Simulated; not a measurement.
# MoSe2: the cell at several levels of theory, part 2 of 2

The system is MoSe2 in the CdI2-type structure, a generated structure that needn't be the ground state.

Plane waves. Earlier steps stand in the parts before.

## 3. Relaxation with r2SCAN+rVV10

The cell of step 2 is the starting point.

input.yaml reads:

```yaml
crystal:
  lattice:
    - [3.2505898302, 0.0, 0.0]
    - [-1.6252949151, 2.8150933703, 0.0]
    - [0.0, 0.0, 6.4559195069]
  atoms:
    - { symbol: Mo, position: [0.0, 0.0, 0.0] }
    - { symbol: Se, position: [0.3333333333, 0.6666666667, 0.2663984308] }
    - { symbol: Se, position: [0.6666666667, 0.3333333333, 0.7336015692] }
kpoints:
  mp_grid: { grid: [12, 12, 4] }
hamiltonian:
  xc: r2scan
  dispersion: rvv10
scf:
  occupations: { method: fermi_dirac, width: 0.02 }
relax:
  f_tol: 0.005
  cell: {}
```

Started as:

```bash
$ dft run input.yaml --threads 2 --pin off --max-ram 2211MiB --backend cpu --events-out ev --progress --plain --runs-dir out
```

What it wrote:

```text
Warning: RAYON_NUM_THREADS=2 ignored (pool sized by the plan → 2); use --threads N
Engine: dft, aarch64-unknown-linux-gnu
Pseudopotentials: kind: paw
Pseudopotential: Mo, paw, valence charge 14, recommended cutoff 500 eV (meta_gga), Mo.paw
Pseudopotential: Se, paw, valence charge 16, recommended cutoff 500 eV (meta_gga), Se.paw
Functional definition: r2SCAN+rVV10
  parameter k0 = 0.174
  parameter k1 = 0.065
  parameter a1 = 4.9479
  exchange = r2scan_x(k0 = k0, k1 = k1, a1 = a1)
  correlation = r2scan_c + rvv10(11.95, 0.0093)
Crystal: 3 atoms, lattice volume = 59.076 Å³
Basis set: ecut = 500 eV, 1505 PW (Γ), exchange–correlation on 108×108×216 points (64 copies of the dense FFT grid, shifted against one another)
Bands: 28, of which v1, the nominal top of the filled ones, is band 23 counted from 1 (22 counted from 0)
Symmetry: 12 space group operations
Space group: P-3m1 (ITA 164), of the structure as read, at distance tolerance 3.9e-5 Å
k-points: 69 of 576
Non-local potential: Mo, projectors of the file, l = 0: 3, l = 1: 2, l = 2: 2, l = 3: 1
Non-local potential: Se, projectors of the file, l = 0: 2, l = 1: 2, l = 2: 3, l = 3: 1
PAW form: soft (Blöchl's): semilocal exchange-correlation on the pseudo side does not see the compensation charge
rVV10 density: all electrons in the spheres
PAW frozen core: Mo, regenerated for the run's functional (the file was generated under x = pbe(κ = 0.804, μ = 0.2195149727645171), c = pbe(β = 0.06672455060314922))
PAW frozen core: Se, regenerated for the run's functional (the file was generated under x = pbe(κ = 0.804, μ = 0.2195149727645171), c = pbe(β = 0.06672455060314922))
PAW one-centre angular grid: Mo, 590 points (default); XC on 160 Gauss nodes
PAW one-centre angular grid: Se, 590 points (default); XC on 160 Gauss nodes
Initial density: superposition of atomic densities (neutral atoms: chi_scale 0, normalization atom), corrected by the library's trained network
Initial wavefunctions: pseudopotential atomic-orbital guess
Functional: x = r2scan, c = r2scan + rvv10(b = 11.95, C = 0.0093); τ floored in thin density (d = 2e-4 eV/Å³)
SCF iter   1: F=—  HF=-15921.266244 eV  |F-HF|=—  |Δ(HF+E_count)|=         —  Δρ=1.42e-2  dr2=3.62e-1  dr2_τ=3.43e-2  ethr=1.77e-3  ⟨swp⟩=6.2  Hψ=7734  notcnv=0
preconditioner: auto → LDOS  [insulator: Δε(μ)=0.068 eV  Ē_g=9.048 eV  σ=0.020 eV  W_gap=0.62  n_scr=22 (ndim 8)  ℏωp=20.5 eV  f_vac=0.024  D(μ)=0.64/eV (n_scr^D=2)  ε∞_Penn≈6.1  β→1.0]
SCF iter   2: F=—  HF=-15921.392671 eV  |F-HF|=—  |Δ(HF+E_count)|=   1.26e-1  Δρ=2.46e-2  dr2=1.16e0  dr2_τ=7.75e-2  ethr=7.88e-4  ⟨swp⟩=2.9  Hψ=3428  notcnv=0  defer=32  recentre
SCF iter   3: F=—  HF=-15921.255913 eV  |F-HF|=—  |Δ(HF+E_count)|=   1.37e-1  Δρ=2.90e-3  dr2=1.23e-2  dr2_τ=1.10e-4  ethr=7.88e-4  ⟨swp⟩=2.3  Hψ=2679  notcnv=0  defer=33
SCF iter   4: F=—  HF=-15921.255339 eV  |F-HF|=—  |Δ(HF+E_count)|=   5.74e-4  Δρ=4.51e-4  dr2=1.87e-4  dr2_τ=1.55e-5  ethr=2.68e-5  ⟨swp⟩=2.3  Hψ=3222  notcnv=0  defer=34
SCF iter   5: F=—  HF=-15921.255292 eV  |F-HF|=—  |Δ(HF+E_count)|=   4.65e-5  Δρ=1.07e-4  dr2=6.72e-6  dr2_τ=1.01e-6  ethr=4.06e-7  ⟨swp⟩=2.0  Hψ=3417  notcnv=0  defer=34
SCF iter   6: F=—  HF=-15921.255296 eV  |F-HF|=—  |Δ(HF+E_count)|=   4.00e-6  Δρ=4.30e-5  dr2=6.88e-7  dr2_τ=5.42e-8  ethr=1.46e-8  ⟨swp⟩=2.0  Hψ=3430  notcnv=0  defer=34
SCF iter   7: F=—  HF=-15921.255299 eV  |F-HF|=—  |Δ(HF+E_count)|=   2.24e-6  Δρ=1.55e-5  dr2=1.73e-7  dr2_τ=7.27e-9  ethr=2.17e-10  ⟨swp⟩=5.0  Hψ=6692  notcnv=0
SCF iter   8: F=-15921.255299 eV  HF=-15921.255299 eV  |F-HF|=6.58e-9  |Δ(HF+E_count)|=   2.37e-7  Δρ=2.82e-6  dr2=3.66e-9  dr2_τ=1.94e-10  ethr=2.17e-10  ⟨swp⟩=4.6  Hψ=6287  notcnv=0
SCF 1 converged in 8 iterations: F = -15921.255299 eV  dr2 = 3.66e-9
relax step   1: F+E_penalty+E_count = -15921.25529888 eV  Δ(F+E_penalty+E_count) = +0.000e0 eV  max|allowed force component| = 2.657e-1 eV/Å  Δτ_max = 0.0000 Å  P = +1.446 GPa  Ω = 59.076 Å³  (8 SCF iters, dr2 threshold 1.00e-7 eV, accepted)
Crystal: 3 atoms, lattice volume = 67.576 Å³
Basis set: ecut = 500 eV, 1765 PW (Γ), exchange–correlation on 108×108×216 points (64 copies of the dense FFT grid, shifted against one another)
rVV10 density: all electrons in the spheres
Initial density: handed on by an earlier stage of this run
Initial wavefunctions: those handed on with the density
iter 1 solved again at ethr=7.58e-4 eV; its pass at ethr=3.10e-3 eV (dr2=3.49e-1 eV) is discarded
SCF iter   1: F=—  HF=-15920.408308 eV  |F-HF|=—  |Δ(HF+E_count)|=         —  Δρ=1.52e-2  dr2=3.48e-1  dr2_τ=4.80e-1  ethr=7.58e-4  ⟨swp⟩=1.0  Hψ=11664  notcnv=0
preconditioner: auto → LDOS  [metal: Δε(μ)=0.048 eV  Ē_g=8.651 eV  σ=0.020 eV  W_gap=0.42  n_scr=22 (ndim 8)  ℏωp=19.2 eV  f_vac=0.143  D(μ)=1.34/eV (n_scr^D=4)  β→1.0]
SCF iter   2: F=—  HF=-15921.223625 eV  |F-HF|=—  |Δ(HF+E_count)|=   8.15e-1  Δρ=1.06e-2  dr2=2.45e-1  dr2_τ=7.87e-3  ethr=7.56e-4  ⟨swp⟩=4.3  Hψ=4726  notcnv=0
SCF iter   3: F=—  HF=-15921.179169 eV  |F-HF|=—  |Δ(HF+E_count)|=   4.45e-2  Δρ=1.99e-3  dr2=2.53e-3  dr2_τ=7.75e-5  ethr=5.33e-4  ⟨swp⟩=2.7  Hψ=3023  notcnv=0  defer=3
SCF iter   4: F=—  HF=-15921.179914 eV  |F-HF|=—  |Δ(HF+E_count)|=   7.45e-4  Δρ=7.33e-4  dr2=5.15e-4  dr2_τ=5.21e-5  ethr=5.50e-6  ⟨swp⟩=3.0  Hψ=3979  notcnv=0  defer=5
SCF iter   5: F=—  HF=-15921.179779 eV  |F-HF|=—  |Δ(HF+E_count)|=   1.36e-4  Δρ=1.26e-4  dr2=6.81e-6  dr2_τ=8.94e-7  ethr=1.12e-6  ⟨swp⟩=2.0  Hψ=2723  notcnv=0  defer=5
SCF iter   6: F=—  HF=-15921.179781 eV  |F-HF|=—  |Δ(HF+E_count)|=   2.56e-6  Δρ=4.67e-5  dr2=2.18e-6  dr2_τ=5.76e-7  ethr=1.48e-8  ⟨swp⟩=2.0  Hψ=3521  notcnv=0  defer=5
SCF iter   7: F=-15921.179781 eV  HF=-15921.179781 eV  |F-HF|=1.23e-8  |Δ(HF+E_count)|=   1.82e-7  Δρ=9.34e-6  dr2=4.81e-8  dr2_τ=2.47e-9  ethr=6.52e-10  ⟨swp⟩=3.5  Hψ=8875  notcnv=0
SCF 2 converged in 7 iterations: F = -15921.179781 eV  dr2 = 4.81e-8
relax step   2: F+E_penalty+E_count = -15921.17978111 eV  Δ(F+E_penalty+E_count) = +7.552e-2 eV  max|allowed force component| = 5.947e-1 eV/Å  Δτ_max = 0.1856 Å  P = -0.455 GPa  Ω = 67.576 Å³  energy of the carried Pulay correction = -1.339e-3 eV  (7 SCF iters, dr2 threshold 3.00e-7 eV, rejected (line search))
Crystal: 3 atoms, lattice volume = 62.589 Å³
Basis set: ecut = 500 eV, 1547 PW (Γ), exchange–correlation on 108×108×216 points (64 copies of the dense FFT grid, shifted against one another)
rVV10 density: all electrons in the spheres
iter 1 solved again at ethr=2.73e-4 eV; its pass at ethr=3.10e-3 eV (dr2=1.25e-1 eV) is discarded
SCF iter   1: F=—  HF=-15921.252024 eV  |F-HF|=—  |Δ(HF+E_count)|=         —  Δρ=9.22e-3  dr2=1.26e-1  dr2_τ=1.51e-1  ethr=2.73e-4  ⟨swp⟩=1.0  Hψ=9817  notcnv=0
preconditioner: auto → LDOS  [metal: Δε(μ)=0.045 eV  Ē_g=8.832 eV  σ=0.020 eV  W_gap=0.47  n_scr=22 (ndim 8)  ℏωp=19.9 eV  f_vac=0.045  D(μ)=1.28/eV (n_scr^D=4)  β→1.0]
SCF iter   2: F=—  HF=-15921.291020 eV  |F-HF|=—  |Δ(HF+E_count)|=   3.90e-2  Δρ=5.85e-3  dr2=7.92e-2  dr2_τ=2.93e-3  ethr=2.73e-4  ⟨swp⟩=4.0  Hψ=4059  notcnv=0
SCF iter   3: F=—  HF=-15921.278069 eV  |F-HF|=—  |Δ(HF+E_count)|=   1.30e-2  Δρ=1.15e-3  dr2=5.54e-4  dr2_τ=5.43e-5  ethr=1.72e-4  ⟨swp⟩=2.6  Hψ=2850  notcnv=0  defer=4
SCF iter   4: F=—  HF=-15921.278388 eV  |F-HF|=—  |Δ(HF+E_count)|=   3.19e-4  Δρ=3.07e-4  dr2=8.29e-5  dr2_τ=5.49e-6  ethr=1.20e-6  ⟨swp⟩=3.0  Hψ=3875  notcnv=0  defer=5
SCF iter   5: F=—  HF=-15921.278395 eV  |F-HF|=—  |Δ(HF+E_count)|=   6.92e-6  Δρ=3.96e-5  dr2=1.99e-6  dr2_τ=1.04e-7  ethr=1.80e-7  ⟨swp⟩=2.0  Hψ=2545  notcnv=0  defer=5
SCF iter   6: F=—  HF=-15921.278394 eV  |F-HF|=—  |Δ(HF+E_count)|=   7.45e-7  Δρ=2.02e-5  dr2=3.46e-7  dr2_τ=5.46e-8  ethr=4.32e-9  ⟨swp⟩=2.0  Hψ=3449  notcnv=0  defer=5
SCF iter   7: F=—  HF=-15921.278394 eV  |F-HF|=—  |Δ(HF+E_count)|=   1.02e-7  Δρ=4.75e-6  dr2=9.95e-9  dr2_τ=4.50e-10  ethr=7.52e-10  ⟨swp⟩=2.0  Hψ=3445  notcnv=0  defer=5
SCF iter   8: F=—  HF=-15921.278394 eV  |F-HF|=—  |Δ(HF+E_count)|=   2.34e-8  Δρ=9.39e-7  dr2=4.47e-10  dr2_τ=6.35e-11  ethr=2.16e-11  ⟨swp⟩=2.1  Hψ=3525  notcnv=0  defer=5
SCF iter   9: F=—  HF=-15921.278394 eV  |F-HF|=—  |Δ(HF+E_count)|=  4.04e-10  Δρ=3.10e-7  dr2=3.50e-11  dr2_τ=9.39e-12  ethr=1.00e-12  ⟨swp⟩=6.9  Hψ=9352  notcnv=0
SCF iter  10: F=-15921.278394 eV  HF=-15921.278394 eV  |F-HF|=0.00e0  |Δ(HF+E_count)|=  6.18e-11  Δρ=8.67e-8  dr2=6.43e-12  dr2_τ=5.69e-13  ethr=1.00e-12  ⟨swp⟩=6.0  Hψ=8868  notcnv=0
SCF 3 converged in 10 iterations: F = -15921.278394 eV  dr2 = 6.43e-12
relax step   3: F+E_penalty+E_count = -15921.27839383 eV  Δ(F+E_penalty+E_count) = -2.309e-2 eV  max|allowed force component| = 5.257e-2 eV/Å  Δτ_max = 0.0707 Å  P = -0.549 GPa  Ω = 62.589 Å³  energy of the carried Pulay correction = -5.761e-4 eV  (10 SCF iters, accepted)
[... 12 lines left out ...]
relax step   4: F+E_penalty+E_count = -15921.28095812 eV  Δ(F+E_penalty+E_count) = -2.564e-3 eV  max|allowed force component| = 4.404e-2 eV/Å  Δτ_max = 0.0139 Å  P = +0.289 GPa  Ω = 61.616 Å³  energy of the carried Pulay correction = -4.199e-4 eV  (6 SCF iters, dr2 threshold 3.00e-7 eV, accepted)
[... 10 lines left out ...]
relax step   5: F+E_penalty+E_count = -15921.28119188 eV  Δ(F+E_penalty+E_count) = -2.338e-4 eV  max|allowed force component| = 4.825e-3 eV/Å  Δτ_max = 0.0038 Å  P = +0.018 GPa  Ω = 61.630 Å³  energy of the carried Pulay correction = -4.222e-4 eV  (4 SCF iters, dr2 threshold 2.32e-7 eV, accepted)
[... 11 lines left out ...]
relax step   6: F+E_penalty+E_count = -15921.28164446 eV  Δ(F+E_penalty+E_count) = -4.526e-4 eV  max|allowed force component| = 5.126e-3 eV/Å  Δτ_max = 0.0000 Å  P = +0.022 GPa  Ω = 61.630 Å³  stress off target by 3.89e-2 GPa  SCF on the basis re-selected at this cell (its energy is not comparable with the rows above)  (6 SCF iters)
[... 10 lines left out ...]
relax step   7: F+E_penalty+E_count = -15921.28162592 eV  Δ(F+E_penalty+E_count) = +1.854e-5 eV  max|allowed force component| = 1.772e-2 eV/Å  Δτ_max = 0.0015 Å  P = -0.089 GPa  Ω = 61.630 Å³  (5 SCF iters, dr2 threshold 1.64e-9 eV, rejected (line search))
[... 10 lines left out ...]
relax step   8: F+E_penalty+E_count = -15921.28164534 eV  Δ(F+E_penalty+E_count) = -8.802e-7 eV  max|allowed force component| = 3.552e-3 eV/Å  Δτ_max = 0.0006 Å  P = -0.020 GPa  Ω = 61.630 Å³  (6 SCF iters, accepted)
[... 9 lines left out ...]
relax step   9: F+E_penalty+E_count = -15921.28166731 eV  Δ(F+E_penalty+E_count) = -2.197e-5 eV  max|allowed force component| = 6.884e-5 eV/Å  Δτ_max = 0.0010 Å  P = -0.003 GPa  Ω = 61.597 Å³  energy of the carried Pulay correction = +5.296e-6 eV  (4 SCF iters, dr2 threshold 1.50e-8 eV, accepted)
rVV10 density: all electrons in the spheres
iter 1 solved again at ethr=1.00e-7 eV; its pass at ethr=3.10e-3 eV (dr2=4.62e-5 eV) is discarded
SCF iter   1: F=—  HF=-15921.281663 eV  |F-HF|=—  |Δ(HF+E_count)|=         —  Δρ=5.27e-6  dr2=1.39e-8  dr2_τ=2.74e-9  ethr=1.00e-7  ⟨swp⟩=4.0  Hψ=12730  notcnv=0
eigensolver tolerance schedule: the retry pair's looser diagonalisation over-reported the residual by 3316.85 of it (diagonalisation noise at 0.12 of the residual, at the tolerance the schedule requests for it); recorded, not acted on — ethr = c·dr2/N_el stays at c = 1.0e-1
preconditioner: auto → LDOS  [metal: Δε(μ)=0.025 eV  Ē_g=8.864 eV  σ=0.020 eV  W_gap=0.28  n_scr=22 (ndim 8)  ℏωp=20.1 eV  f_vac=0.044  D(μ)=1.16/eV (n_scr^D=2)  β→1.0]
SCF iter   2: F=—  HF=-15921.281663 eV  |F-HF|=—  |Δ(HF+E_count)|=   1.42e-7  Δρ=2.17e-6  dr2=9.22e-9  dr2_τ=1.05e-10  ethr=3.03e-11  ⟨swp⟩=2.9  Hψ=3777  notcnv=0
SCF iter   3: F=—  HF=-15921.281663 eV  |F-HF|=—  |Δ(HF+E_count)|=   2.59e-9  Δρ=7.16e-7  dr2=3.05e-10  dr2_τ=2.65e-11  ethr=2.00e-11  ⟨swp⟩=2.0  Hψ=2454  notcnv=0
SCF iter   4: F=-15921.281663 eV  HF=-15921.281663 eV  |F-HF|=0.00e0  |Δ(HF+E_count)|=  3.13e-10  Δρ=1.61e-7  dr2=1.83e-11  dr2_τ=2.09e-12  ethr=1.00e-12  ⟨swp⟩=4.6  Hψ=9617  notcnv=0
SCF 10 converged in 4 iterations: F = -15921.281663 eV  dr2 = 1.83e-11
relax step  10: F+E_penalty+E_count = -15921.28166302 eV  Δ(F+E_penalty+E_count) = +4.288e-6 eV  max|allowed force component| = 1.423e-6 eV/Å  Δτ_max = 0.0000 Å  P = -0.003 GPa  Ω = 61.597 Å³  stress off target by 1.71e-2 GPa  SCF on the basis re-selected at this cell (its energy is not comparable with the rows above)  (4 SCF iters)
basis re-selected at this cell: Δ(F+E_penalty+E_count) = +4.288e-6 eV, ΔP = -0.000 GPa vs the last step (what re-selecting the basis moved, of the pressure what is left beyond the Pulay correction that the steps carried, after the strain that the cell walked since its last selection, with what the two solves' SCF thresholds leave and, on support functions, any second-order correction that the steps lacked; it is no measure of the basis error at this ecutwfc). This SCF's stress stands 1.71e-2 GPa from its target on what of the cell is left free (relax.cell.stress_tol is 5.00e-2 GPa) and its largest allowed force component is 1.42e-6 eV/Å (relax.f_tol is 5.00e-3 eV/Å): within both
SCF converged after 4 iterations
Free energy (F): -15921.281663 eV
Harris-Foulkes:  -15921.281663 eV  (|F-HF|=0.00e0)
Internal energy: -15921.280184 eV  (E = F + TS)
E sigma→0 (E₀):  -15921.280924 eV
Entropy (-TS):   -0.001479 eV (-0.493 meV/atom)
Fermi energy:    12.457797 eV
--- Per-component energies (eV) ---
  E_band       = -867.232641
  E_kinetic    = 677.813414
  E_local      = -5920.380705  (includes V_loc(G=0)·N_el)
  E_nonlocal   = -1046.745969
  E_hartree    = 2796.831374
  E_xc         = -371.171367
  E_vxc        = -466.802766  (∫ρ·V_xc dr)
  E_paw        = -7067.967900  (= ΣΔE_a)
  E_vpaw       = 267.977820  (= ΣTr[D̂ρ^β])
  E_aug_tail   = -0.000413  (compensation charges beyond the density's cutoff)
  E_vtau       = 27.243103  (kinetic-family band-sum trace: ∫τ·v_τ [+ j·A + Jᵃ·Aᵃ] dr)
  E_ewald      = -4985.907875
  E_core_change = -3.750744  (= ΣΔE_core)
  E_smearing   = -0.001479  (= −TS)
  E_closure    = -0.000000  (closes the sum)
  Σ components = -15921.281663   (vs F -15921.281663, Δ=0.00e0)
--- Forces (eV/Å), atoms counted from 1 ---
  atom   1  Mo     0.00000000     0.00000000     0.00000000
  atom   2  Se     0.00000000     0.00000000     0.00000142
  atom   3  Se    -0.00000000    -0.00000000    -0.00000142
  max |Σ_I F_I| component: 5.78e-19 eV/Å
--- Stress (GPa, compression-positive) ---
        0.003743      -0.000000       0.000000
       -0.000000       0.003743      -0.000000
        0.000000      -0.000000      -0.017132
  P = ⅓ Tr σ = -0.0032 GPa (-0.032 kbar)
--- Relaxed structure (8 steps of the walk, 6 accepted, 2 SCFs on fresh bases) ---
  F+E_penalty+E_count = -15921.28166302 eV   max|allowed force component| = 1.423e-6 eV/Å   (the final SCF, on the basis selected at the relaxed cell)
  cell:  # Å, volume = 61.5971 Å³
    - [3.3028517918344233, 4.3400566103669945e-33, 6.258405473686883e-18]
    - [-1.6514258959172117, 2.860353556663563, -3.129202736843443e-18]
    - [1.2429670948894697e-17, 4.0438022234009356e-33, 6.5200580465892]
  atoms:
    - { symbol: Mo, position: [1.5884217639243626e-34, 1.0475958838487526e-34, -2.2391897778500773e-20] }
    - { symbol: Se, position: [0.3333333333333333, 0.6666666666666666, 0.25842257874491004] }
    - { symbol: Se, position: [0.6666666666666665, 0.3333333333333333, 0.7415774212550896] }
```

Run time: 66 s. Hardware: 2 threads of Arm Neoverse V2, shared host; peak memory 0.64 GiB.

Step by step:

```
step  energy change (meV/atom)  largest force (eV/Å)  pressure (GPa)  volume (Å³/atom)
   1                       0.0                0.2657            1.45            19.692
  2*                      25.2                0.5947           -0.45            22.525
   3                      -7.7                0.0526           -0.55            20.863
   4                      -8.6                0.0440            0.29            20.539
   5                      -8.6                0.0048            0.02            20.543
   6                      -8.8                0.0051            0.02            20.543
  7*                      -8.8                0.0177           -0.09            20.543
   8                      -8.8                0.0036           -0.02            20.543
   9                      -8.8                0.0001            0.00            20.532
  10                      -8.8                0.0000            0.00            20.532
```

A star marks a trial step that the optimiser took back.

Step 6 solves the same cell on a plane-wave basis chosen anew, so the energy can jump there without a move.

The table lists every geometry solved, with passes on a fresh basis, whose energies don't compare exactly with the rows above.

```
                       before   after   change
                a (Å)   3.251   3.303  +1.61 %
                c (Å)   6.456   6.520  +0.99 %
     volume (Å³/atom)  19.692  20.532  +4.27 %
shortest distance (Å)   2.546   2.545  -0.04 %
          space group   P-3m1   P-3m1     same
```

## 4. The cells side by side

This closing draws on all 2 parts.

```
       level  a (Å)  c (Å)  volume (Å³/atom)  space group  SCF geometries
  PBE-D3(BJ)  3.251  6.456            19.692        P-3m1              10
r2SCAN+rVV10  3.303  6.520            20.532        P-3m1              10
```

In words: From the start to the first minimum the volume moved by -36.0 %. PBE-D3(BJ) gives the smallest cell and r2SCAN+rVV10 the largest; they differ by 4.3 % in volume, a mean of 1.4 % in length. The meshes differ: PBE-D3(BJ) 6×6×4, r2SCAN+rVV10 12×12×4.
